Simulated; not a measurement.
Structure optimisation: potassium, simple cubic

The calculation used DFT, r2SCAN, plane waves (500 eV) with PAW, scalar-relativistic. The PAW files were generated under PBE, with cores re-solved for the functional.

k-point mesh 8×8×8, Fermi-Dirac smearing 0.1 eV, no spin polarisation. Cell and atoms relax.

Starting structure:

```yaml
crystal:
  lattice:
    - [4.254849614, 0.0, 0.0]
    - [0.0, 4.254849614, 0.0]
    - [0.0, 0.0, 4.254849614]
  atoms:
    - { symbol: K, position: [0.0, 0.0, 0.0] }
hamiltonian:
  xc: r2scan
  pseudopotentials:
    kind: paw
    paw:
      K: "pseudopotentials/K.paw"
basis:
  ecutwfc: 500
  fft_grid_basis: typed
kpoints:
  mp_grid: { grid: [8, 8, 8], shift: [0, 0, 0] }
magnetization:
  spin_polarized: false
scf:
  occupations: { method: fermi_dirac, width: 0.1 }
relax:
  max_steps: 60
  f_tol: 0.01
  cell: {}
output:
  write_density: true
  write_potential: true
  elf: true
  volumetric_format: npy
```

The pressure at the start is 0.1 GPa. By how much does the volume change?

From 77.03 to 79.43 Å³ per atom, 3.1 %. The final cell has a = 4.299 Å.

How much energy does the relaxation gain?

0.7 meV per atom.

Path of the relaxation (the plane waves are chosen anew near the end, which can shift the energy a little):

```csv
step,E − E(final) (meV/atom),V (Å³/atom),P (GPa),max force (eV/Å)
0,0.72,77.029,0.09,0.000
1,0.58,77.287,0.08,0.000
2,0.06,79.432,0.00,0.000
3,0.00,79.432,0.00,0.000
```

Run time: the r2SCAN relaxation behind this needed 21 s of wall time on one thread of Intel Xeon Platinum 8259CL (Skylake/Cascade Lake). The command was `dft run input.yaml --threads 1 --pin off --max-ram 3584MiB --backend cpu --events-out ev --progress --plain --runs-dir out`. The host was shared with other jobs. The program was a development build.
